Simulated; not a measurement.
This input for CsCl-type HfRu was spoiled on purpose:

```yaml
crystal:
  lattice:
    - [2.27271469, 0.0, 0.0]
    - [0.0, 2.27271469, 0.0]
    - [0.0, 0.0, 2.27271469]
  atoms:
    - { symbol: Hf, position: [0.0, 0.0, 0.0] }
    - { symbol: Ru, position: [0.5, 0.5, 0.5] }
basis:
  ecutwfc: 420
  ecutrho_ratio: 4
kpoints:
  mp_grid: { grid: [10, 10, 10] }
hamiltonian:
  xc: pbe
scf:
  occupations: { method: gaussian, width: 0.05 }
  max_iter: 80
output:
  forces: true
  stress: true
```

Launched as:
```sh
dft run input.yaml --threads 2 --pin off --max-ram 2662MiB --backend cpu --events-out ev --progress --plain --runs-dir out
```

What the program printed:

```
SCF iter   1: F=—  HF=-21550.422920 eV  |F-HF|=—  |Δ(HF+E_count)|=         —  Δρ=3.29e-1  dr2=4.34e0  ethr=1.77e-3  ⟨swp⟩=10.7  Hψ=9774  notcnv=0  defer=1
SCF iter   2: F=—  HF=-21549.222597 eV  |F-HF|=—  |Δ(HF+E_count)|=    1.20e0  Δρ=1.35e-1  dr2=6.03e-1  ethr=1.77e-3  ⟨swp⟩=5.2  Hψ=4102  notcnv=0  defer=44
SCF iter   3: F=—  HF=-21549.355231 eV  |F-HF|=—  |Δ(HF+E_count)|=   1.33e-1  Δρ=4.74e-2  dr2=9.05e-2  ethr=1.44e-3  ⟨swp⟩=3.5  Hψ=3648  notcnv=0  defer=43
SCF iter   4: F=—  HF=-21549.322895 eV  |F-HF|=—  |Δ(HF+E_count)|=   3.23e-2  Δρ=1.20e-2  dr2=5.92e-3  ethr=2.15e-4  ⟨swp⟩=4.3  Hψ=3959  notcnv=0  defer=42
SCF iter   5: F=—  HF=-21549.328504 eV  |F-HF|=—  |Δ(HF+E_count)|=   5.61e-3  Δρ=1.52e-3  dr2=1.10e-4  ethr=1.41e-5  ⟨swp⟩=3.1  Hψ=3487  notcnv=0  defer=40
SCF iter   6: F=—  HF=-21549.328476 eV  |F-HF|=—  |Δ(HF+E_count)|=   2.79e-5  Δρ=3.49e-4  dr2=5.27e-6  ethr=2.61e-7  ⟨swp⟩=3.9  Hψ=3570  notcnv=0  defer=40
SCF iter   7: F=—  HF=-21549.328516 eV  |F-HF|=—  |Δ(HF+E_count)|=   4.03e-5  Δρ=8.67e-5  dr2=4.74e-7  ethr=1.26e-8  ⟨swp⟩=3.5  Hψ=3346  notcnv=0  defer=40
SCF iter   8: F=-21549.328516 eV  HF=-21549.328516 eV  |F-HF|=2.83e-9  |Δ(HF+E_count)|=   1.11e-8  Δρ=9.33e-6  dr2=3.41e-9  ethr=2.38e-10  ⟨swp⟩=8.4  Hψ=9074  notcnv=0
```

```
SCF 1 converged in 8 iterations: F = -21549.328516 eV  dr2 = 3.41e-9
SCF converged after 8 iterations
Free energy (F): -21549.328516 eV
E sigma→0 (E₀):  -21549.328106 eV
Entropy (-TS):   -0.000820 eV (-0.410 meV/atom)
Fermi energy:    69.506865 eV
--- Forces (eV/Å), atoms counted from 1 ---
  atom   1  Hf     0.00000000     0.00000000     0.00000000
  atom   2  Ru     0.00000000     0.00000000     0.00000000
--- Stress (GPa, compression-positive) ---
     1872.475174       0.000000       0.000000
        0.000000    1872.475174       0.000000
        0.000000       0.000000    1872.475174
  P = ⅓ Tr σ = 1872.4752 GPa (18724.752 kbar)
```

Problem. What is wrong with it?

Solution. A lattice far too small. Against the sound input: crystal.lattice: [[2.27271469, 0.0, 0.0], [0.0, 2.27271469, 0.0], [0.0, 0.0, 2.27271469]] (the cap on iterations is only a precaution).

The run converged all the same; its pressure of 1872 GPa shows the fault against the sound run's. Its energy lies 26128 meV/atom from the sound one. Run time: 1.4 s on 2 threads of Arm Neoverse V1 (shared host), peak memory 0.28 GiB. The run before the change (PBE, 420 eV, 10×10×10 mesh) gave:

```tsv
run	P (GPa)	gap on the mesh (eV)	cell moment (μB)	largest force component (eV/Å)
sound	0.0	metal	–	0.000
spoiled	1872.5	metal	–	0.000
```

The start was a prototype's sites filled with these elements; the Crystallography Open Database holds the compound in this structure.
